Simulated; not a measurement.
## Pd, omega (AlB2-type): geometry optimisation

The calculation used DFT, RPBE, plane waves (420 eV) with PAW, scalar-relativistic. The PAW files were generated under PBE, with cores re-solved for the functional.

k-point mesh 8×8×12, Fermi-Dirac smearing 0.05 eV, starting moments 0.50 ×3 μB. Cell and atoms relax.

Starting structure:

```xyz
3
Lattice="4.3647 0.0000 0.0000 -2.1823 3.7799 0.0000 0.0000 0.0000 2.6755" Properties=species:S:1:pos:R:3 pbc="T T T"
Pd    0.0000    0.0000    0.0000
Pd    0.0000    2.5199    1.3378
Pd    2.1823    1.2600    1.3378
```

What cell does the relaxation end in?

P6/mmm with a = 4.551 Å, c = 2.699 Å (c/a = 0.593); 16.13 Å³ per atom against 14.71 at the start (9.7 %).

How much energy does the relaxation gain?

76.9 meV per atom.

Which magnetic state does it end in?

non-magnetic.

The RPBE relaxation behind this (3 atoms in its input) needed 36 s of wall time on 2 threads (processor not recorded). The program was a development build.
